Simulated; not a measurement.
# Band table of AgI

```
CELL_PARAMETERS angstrom
-2.48990 2.48990 1.47742
2.48990 -2.48990 1.47742
2.48990 2.48990 -1.47742
ATOMIC_POSITIONS crystal
Ag 0.25000 0.75000 0.50000
I 0.00000 0.00000 0.00000
```

The base volume is that of a database entry, with shape and atoms relaxed on PAW files at held volume, so it needn't be at zero pressure; the structure needn't be the stable phase, at rest or compressed.

Computed with an electronic-structure code; functional PBEsol, scalar-relativistic. Settings: a Γ-centred 8×8×8 k mesh, Fermi–Dirac smearing of 0.03 eV, no spin polarisation. Methods: LAPW: all electrons, basis error target 1 meV/atom.

This run: volume at 0.5 of the series' base cell.

Spin–orbit coupling is left out, which matters for the heavy atoms.

Path points, in fractions of the reciprocal vectors: Γ (0.000, 0.000, 0.000), X (-0.500, 0.500, 0.000), M (-0.500, 0.500, 0.500), Z (-0.338, -0.338, 0.338), Z0 (-0.662, 0.338, 0.662), P (-0.750, 0.250, 0.250). The distance column jumps between branches of the path. Levels in eV from the Fermi level; bands 19 to 31, counted from the lowest band of the run. The gap is zero, the pressure 43.5 GPa.

```
# k(1/Å) point b19 b20 b21 b22 b23 b24 b25 b26 b27 b28 b29 b30 b31
0.000 Γ -17.48 -6.86 -6.73 -6.40 -6.07 -6.07 -4.01 -4.01 -0.31 1.46 4.87 7.99 9.97
0.149 - -17.43 -7.01 -6.74 -6.69 -6.07 -5.86 -4.36 -3.81 0.22 1.38 4.96 7.98 9.36
0.297 - -17.26 -7.55 -7.09 -6.74 -6.02 -5.64 -4.88 -3.28 1.17 1.20 5.28 7.93 8.12
0.446 - -17.01 -8.38 -7.45 -6.75 -5.91 -5.49 -5.18 -2.54 0.91 1.93 5.84 6.82 7.88
0.595 - -16.73 -9.21 -7.71 -6.77 -5.75 -5.38 -5.33 -1.73 0.64 2.20 5.64 6.21 7.80
0.743 - -16.50 -9.82 -7.88 -6.79 -5.61 -5.40 -5.30 -0.99 0.41 2.23 4.74 6.23 7.74
0.892 X -16.41 -10.04 -7.94 -6.79 -5.55 -5.44 -5.28 -0.63 0.27 2.22 4.39 6.20 7.72
1.041 - -16.39 -9.95 -7.94 -6.82 -5.53 -5.44 -5.27 -1.29 0.27 3.06 3.18 7.20 7.50
1.190 - -16.33 -9.69 -7.96 -6.88 -5.48 -5.46 -5.26 -2.39 0.20 1.61 4.64 6.53 9.43
1.338 - -16.25 -9.28 -7.99 -6.97 -5.48 -5.40 -5.24 -3.38 -0.53 0.84 5.42 7.03 11.13
1.487 - -16.17 -8.78 -8.03 -7.06 -5.51 -5.33 -5.23 -4.13 -1.74 0.78 5.06 8.92 11.84
1.636 - -16.10 -8.30 -8.07 -7.13 -5.55 -5.26 -5.23 -4.59 -2.66 0.81 4.77 10.82 11.92
1.784 M -16.08 -8.09 -8.09 -7.15 -5.57 -5.23 -5.23 -4.76 -3.02 0.82 4.67 11.91 11.91
1.995 - -16.13 -8.43 -8.06 -7.10 -5.53 -5.29 -5.16 -4.59 -2.28 0.80 4.87 10.53 11.17
2.205 - -16.32 -8.82 -7.96 -6.99 -5.53 -5.38 -4.89 -4.54 -0.39 0.85 5.44 8.56 9.01
2.415 - -16.67 -8.65 -7.76 -6.86 -5.61 -5.48 -4.59 -4.51 0.68 2.42 5.69 6.87 6.89
2.626 - -17.06 -7.94 -7.44 -6.77 -5.75 -5.62 -4.56 -4.20 0.97 2.96 5.56 5.68 7.49
2.836 - -17.37 -7.07 -7.01 -6.72 -5.94 -5.82 -4.30 -4.04 0.74 1.32 5.05 7.91 8.37
3.046 Γ -17.48 -6.86 -6.73 -6.40 -6.07 -6.07 -4.01 -4.01 -0.31 1.46 4.87 7.99 9.97
3.286 - -17.29 -6.80 -6.53 -6.46 -6.26 -6.26 -3.75 -3.75 -0.42 0.18 4.96 8.09 8.09
3.525 - -16.71 -6.77 -6.66 -6.66 -6.62 -5.97 -3.18 -3.18 -2.52 0.38 5.23 5.77 5.77
3.765 - -15.83 -7.67 -7.08 -7.08 -6.37 -5.26 -4.02 -2.65 -2.65 1.22 4.11 4.11 5.66
4.004 - -14.88 -8.84 -7.42 -7.42 -6.11 -4.75 -4.46 -2.68 -2.68 2.01 3.58 3.70 3.70
4.244 - -14.45 -9.13 -7.66 -7.66 -5.88 -4.75 -4.26 -3.37 -3.37 0.25 4.69 4.69 5.13
4.484 Z -14.86 -8.12 -7.82 -7.82 -5.72 -4.84 -4.21 -4.21 -4.07 -1.30 6.55 6.55 7.58
5.951 Z0 -14.86 -8.12 -7.82 -7.82 -5.72 -4.84 -4.21 -4.21 -4.07 -1.30 6.55 6.55 7.58
6.066 - -15.17 -7.88 -7.88 -7.53 -5.66 -4.87 -4.54 -4.54 -3.86 -1.75 7.62 7.62 8.64
6.180 - -15.47 -7.94 -7.94 -7.16 -5.62 -4.85 -4.81 -4.81 -3.48 -1.95 8.75 8.75 8.98
6.295 - -15.73 -8.00 -8.00 -7.04 -5.60 -5.00 -5.00 -4.82 -3.11 -1.67 8.10 9.89 9.89
6.410 - -15.92 -8.04 -8.04 -7.07 -5.58 -5.13 -5.13 -4.78 -3.00 -0.79 6.68 10.93 10.93
6.525 - -16.04 -8.07 -8.07 -7.13 -5.57 -5.20 -5.20 -4.76 -3.01 0.27 5.32 11.67 11.67
6.640 M -16.08 -8.09 -8.09 -7.15 -5.57 -5.23 -5.23 -4.76 -3.02 0.82 4.67 11.91 11.91
7.532 X -16.41 -10.04 -7.94 -6.79 -5.55 -5.44 -5.28 -0.63 0.27 2.22 4.39 6.20 7.72
7.709 - -16.31 -9.93 -7.89 -6.69 -5.69 -5.44 -5.32 -0.66 -0.52 2.38 4.58 6.18 7.69
7.886 - -16.03 -9.62 -7.78 -6.42 -6.09 -5.45 -5.42 -2.09 -0.75 2.82 5.14 5.81 6.25
8.063 - -15.58 -9.13 -7.62 -6.75 -6.10 -5.60 -5.31 -3.61 -1.02 3.49 4.44 5.98 5.99
8.241 - -15.03 -8.55 -7.64 -7.44 -5.99 -5.72 -4.89 -4.68 -1.58 3.59 4.35 5.50 6.97
8.418 - -14.51 -8.50 -8.02 -7.29 -6.12 -5.75 -5.30 -4.19 -2.40 3.34 4.88 5.30 7.63
8.595 P -14.28 -8.86 -7.79 -7.20 -6.23 -5.70 -5.56 -3.46 -3.19 3.36 4.56 5.92 7.39
```

The run behind this (2 atoms in its input) took 41 s (wall time) on one thread of Arm Neoverse V1, with a peak memory of 0.38 GiB. The command was `dft run input.yaml --threads 1 --pin off --max-ram 2048MiB --backend cpu --events-out ev --progress --plain --runs-dir out`. The host was shared, so the time is rough. The program was a development build.
